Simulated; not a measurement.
All numbers below come from DFT PBE, scalar-relativistic, plane waves, PAW. Settings: cutoff 420 eV, Γ-centred meshes spaced at most about 0.3 Å⁻¹, and about 0.25 Å⁻¹ or finer for metals (2π included), Gaussian smearing. No spin polarisation.

Temperature and zero-point effects are left out.

Question: Order these relaxed structures of Ca₂Sn₂N by energy, lowest first, with the energy over the lowest of them.
A.

Space group P6_3/mmc (No. 194). a = 3.548 Å, b = 3.548 Å, c = 21.916 Å, α = 90.00°, β = 90.00°, γ = 120.00°
| atom | site | symmetry | x | y | z |
| --- | --- | --- | --- | --- | --- |
| Ca | 4f | 3m. | 0.6667 | 0.3333 | 0.9427 |
| Sn | 4f | 3m. | 0.3333 | 0.6667 | 0.6844 |
| N | 2a | -3m. | 0.0000 | 0.0000 | 0.0000 |

B.

Space group P4/mmm (No. 123). a = 4.821 Å, b = 4.821 Å, c = 4.849 Å, α = 90.00°, β = 90.00°, γ = 90.00°
```
atom  site  symmetry       x       y       z
  Ca    2f      mmm. 0.0000  0.5000  0.0000
  Sn    1b     4/mmm  0.0000  0.0000  0.5000
  Sn    1d     4/mmm  0.5000  0.5000  0.5000
   N    1a     4/mmm  0.0000  0.0000  0.0000
```

C.

Space group R-3m:H (No. 166). a = 3.629 Å, b = 3.629 Å, c = 31.215 Å, α = 90.00°, β = 90.00°, γ = 120.00°
```json
{"atom": "Ca", "site": "6c", "symmetry": "3m", "x": "0.6667", "y": "0.3333", "z": "0.0399"}
{"atom": "Sn", "site": "6c", "symmetry": "3m", "x": "0.6667", "y": "0.3333", "z": "0.2025"}
{"atom": "N", "site": "3a", "symmetry": "-3m", "x": "0.0000", "y": "0.0000", "z": "0.0000"}
```

Answer: A (0 meV/atom), C (21 meV/atom), B (58 meV/atom). Counting Ca or Sn atoms around N (for each partner element, those within 1.25 times its shortest distance or 1.15 times the sum of covalent radii, where it is the nearest in units of that sum or under 1.3; a plus sign parts groups by distance over the sum of covalent radii): A has N 6; C has N 6; B has N 4+2. All come from invented guesses.

The k mesh leaves some 4 meV/atom of noise in the energy of each metallic cell. A magnetic state wasn't ruled out in cells without spin, among them R-3m, P4/mmm. Cells relaxed within their symmetry can be saddle points. Some types were kept out of the candidates beforehand, so the set may lack a known form.
